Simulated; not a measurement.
**Two states of Cs2V2BrCl5**

```xyz
10
Lattice="3.4872 6.6172 -0.0703 -3.7696 6.7802 0.0501 -0.1004 -0.0097 6.0630" Properties=species:S:1:pos:R:3 pbc="T T T"
Cl   -0.0796    2.4728    1.2977
Br    1.6016    7.7582    4.5187
Cl    1.9140    5.7204    1.2271
Cl   -0.4750   11.1922    4.3905
Cl   -1.8066    5.7031    1.7792
Cl   -2.1031    8.0124    4.5756
Cs   -0.3225    8.8192    1.4855
Cs   -0.1813    4.5190    4.5974
V    -3.5706    6.5849    0.1305
V    -3.6947    6.7455    3.0496
```

Level: PBE; 420 eV; 3×3×3 (shifted by 0.5, 0, 0 steps) mesh; methfessel-paxton occupations (width 0.0454 eV); the program, fixed geometry. The cell carries a charge of -2 e on a uniform background.

State A: V9 down, V10 up (collinear spin). State B: V9 up, V10 up (collinear spin).

Problem. Compare the two self-consistent states.

Solution. State A is lower by 43.9 meV an atom at zero smearing.

| state | free energy (meV/atom) | largest moment in a small sphere (μB) | net moment (μB/cell) | gap on mesh (eV) | pressure (GPa) | largest force (eV/Å) |
| --- | --- | --- | --- | --- | --- | --- |
| A | 0.0 | 2.70 | 0.00 | 0.05 (under the smearing) | n/a | 1.68 |
| B | 43.8 | 2.67 | 7.33 | metal | n/a | 1.57 |

Origin: a cell with a point defect, so it need not be a known compound. Caveats: semilocal functionals often miss the gap of such magnets; the k mesh is coarse if the cell is a metal; atoms or cell far from equilibrium; charged cell with a uniform background.

Cost: of two timed runs behind this (inputs of 10 atoms), the shorter took 19 s of wall time and the longer 24 s, on 2 threads (processor not recorded). The program was a development build.
